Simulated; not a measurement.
**Li4GeN2, before and after**

This trial cell of Li4GeN2 was written down by chemical analogy (Immm, No. 71). Its size is a guess.

POSCAR.start

```
Li Ge N
1.0
    -1.80000    3.10000    3.62500
     1.80000   -3.10000    3.62500
     1.80000    3.10000   -3.62500
Li Ge N
4 1 2
Direct
  0.41700 0.75000 0.66700
  0.08300 0.75000 0.33300
  0.58300 0.25000 0.33300
  0.91700 0.25000 0.66700
  0.00000 0.00000 0.00000
  0.26000 0.26000 0.00000
  0.74000 0.74000 0.00000
```

Method: DFT PBE, scalar-relativistic, plane waves, PAW. Cutoff 420 eV, Gaussian smearing, Γ-centred meshes. Cell and atoms relax first on a coarse mesh, the cell is then made exact in the group found at 0.06 to 0.08 Å, and last on a converged mesh; the steps can't lower the symmetry of their start. No spin polarisation.

POSCAR.end

```
Li Ge N
1.0
    -1.70920    2.58058    5.07946
     1.70920   -2.58058    5.07946
     1.70920    2.58058   -5.07946
Li Ge N
4 1 2
Direct
  0.40380 0.66932 0.73447
  0.93485 0.66932 0.26553
  0.59620 0.33068 0.26553
  0.06515 0.33068 0.73447
  0.00000 0.00000 0.00000
  0.18122 0.18122 0.00000
  0.81878 0.81878 0.00000
```

The symmetry stays Immm (No. 71). The volume per atom grows by 10.8 %, from 11.6 to 12.8 Å³. The shortest distance goes from 1.88 Å (Ge–N) to 1.84 Å (Ge–N). The end is written in a standard setting, so origin, axes and order of atoms can differ from the start's.

```yaml
Volume_per_atom: 12.80 Å³
Density: 2.38 g/cm³
Formation_energy: −0.23 eV/atom
Gap_on_the_10×10×10_mesh_of_the_7-atom_cell: 0 eV (the bands overlap slightly)
```

Energies over the elements count from the elements' standard structures at the same level (N₂ as a molecule), with no fitted energy shifts.

The last run used Gaussian smearing of 0.10 eV. The zero gap may come from the functional, which often closes small gaps, or the cell may be a true semimetal. A structure relaxed within its symmetry needn't be a true minimum. Another cell of the same search, in Cm, lies 131 meV/atom lower, so this cell isn't the stable form at this level.

Run times: 3 of the runs behind this (PBE cell relaxation; inputs of 7 atoms) took 25 to 68 s of wall time each, on one thread of Intel Xeon 6975P-C (Granite Rapids). Launch command: `dft run input.yaml --threads 1 --pin off --max-ram 2560MiB --backend cpu --events-out ev --progress --plain --runs-dir out`. The hosts were shared, and the program was a development build.
